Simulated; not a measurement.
BaGeO₃ in the cubic perovskite structure, relaxed with r2SCAN: space group Pm-3m (No. 221), cubic; a = 3.918 Å in the conventional setting, 12.03 Å³ an atom. Around Ba lie 12 O at 2.77 Å; around Ge lie 6 O at 1.96 Å; around O lie 2 Ge at 1.96 Å and 4 Ba at 2.77 Å. The cell was then strained (x, y and z are the cube axes), with the atoms relaxed again; stress is positive in compression. No spin polarisation and no zero-point or thermal motion; the cell was built from a prototype and may be hypothetical.

- Uniaxial -1.5 % along x, other directions held: r2SCAN's stress changes by +4.27 GPa along the strain and +1.70 GPa across it.
- Epitaxial strain of -1.5 % in the (001) plane: the free normal strain is +1.29 % and the in-plane stress changes by +4.61 GPa.

Question: Estimate C₁₁, C₁₂ and the bulk modulus from the uniaxial step.

Answer: With compression positive, C₁₁ ≈ −Δσ∥/ε = (-4.27)/(-0.0150) = 285 GPa and C₁₂ ≈ (-1.70)/(-0.0150) = 113 GPa; B = (C₁₁ + 2C₁₂)/3 = 170 GPa. A one-sided step carries third-order terms: it reads high by some per cent.

Question: What do the film's normal strain and stress say about the elastic constants?

Answer: ε⊥/ε∥ = (+0.0129)/(-0.0150) = -0.86, which linear elasticity sets to −2C₁₂/C₁₁ = -0.80 from the uniaxial step. The biaxial modulus is M = −Δσ/ε∥ = 307 GPa (C₁₁ + C₁₂ − 2C₁₂²/C₁₁ = 308 GPa).

Question: How much elastic energy does the film store, with 12.03 Å³ an atom?

Answer: u = M ε∥² = −Δσ ε∥ = -4.61 × (-0.0150) = 0.0692 GPa, and 1 GPa Å³ is 6.2415 meV: 5.19 meV an atom. The total energies of the two runs differ by 5.13 meV an atom.

Overlapping bands make a metal at that level, for which these meshes are coarse; small forces, stresses and energy differences are uncertain. A small overlap in a semilocal functional can be an artefact that a hybrid or GW lifts.

Timing: 3 timed runs behind this (r2SCAN single point; inputs of 5 atoms) needed 4.1 to 6.5 s of wall time each, on 2 threads (processor not recorded). Launch command: `dft run input.yaml --threads 2 --pin off --max-ram 2211MiB --backend cpu --events-out ev --progress --plain --runs-dir out`. The program was a development build.
